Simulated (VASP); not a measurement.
Here is a VASP 6.6.1 calculation.

INCAR

```
SYSTEM = MgSe
PREC     = Accurate       ! precision mode
ENCUT    = 520            ! plane-wave cutoff, eV
EDIFF    = 1E-7           ! SCF threshold, eV
ISMEAR   = 0              ! smearing method
SIGMA    = 0.03           ! smearing width, eV
LREAL    = .FALSE.        ! projectors in reciprocal space
LASPH    = .TRUE.         ! aspherical terms in the spheres
NELM     = 120            ! most SCF steps
ALGO     = Normal         ! electronic algorithm
ISIF     = 2              ! what is computed and relaxed
LWAVE    = .FALSE.        ! write WAVECAR
LCHARG   = .FALSE.        ! write CHGCAR
LDIPOL   = .TRUE.       
IDIPOL   = 3            
DIPOL    = 0.5 0.5 0.500
GGA      = PE             ! functional
IBRION   = 2              ! ionic algorithm
NSW      = 90             ! ionic steps
EDIFFG   = -0.01          ! ionic threshold
KPAR     = 2
```

The input KPOINTS:

```
Automatic mesh
0
G
  7 7 1
  0 0 0
```

POSCAR

```
MgSe
1.0
    3.8537320000      0.0000000000      0.0000000000
    0.0000000000      3.8537320000      0.0000000000
    0.0000000000      0.0000000000     22.1750000000
Mg Se
4 4
Direct
    0.0000000000      0.0000000000      0.3156708000
    0.5000000000      0.5000000000      0.4385569300
    0.0000000000      0.0000000000      0.5614430700
    0.5000000000      0.5000000000      0.6843292000
    0.5000000000      0.5000000000      0.3156708000
    0.0000000000      0.0000000000      0.4385569300
    0.5000000000      0.5000000000      0.5614430700
    0.0000000000      0.0000000000      0.6843292000
```

Potentials or basis: VASP PAW PBE potentials, release 64 (Mg, Se).

The run is started by

```sh
$ cat potpaw_PBE.64/Mg/POTCAR potpaw_PBE.64/Se/POTCAR > POTCAR
$ mpirun -np 2 vasp_std > vasp.out
```

(1) What does it give for the energy gained by relaxing?

(2) Estimate the band gap on the k mesh.

## Answers

(1) 23.2 meV/atom.

(2) 2.23 eV, indirect (least direct gap 2.35 eV).

Timing: the PBE relaxation behind this (8 atoms in its input) needed 8.5 min on 2 MPI ranks of Intel Xeon Platinum 8259CL (Skylake/Cascade Lake). The host was shared with other jobs, which can slow a run.
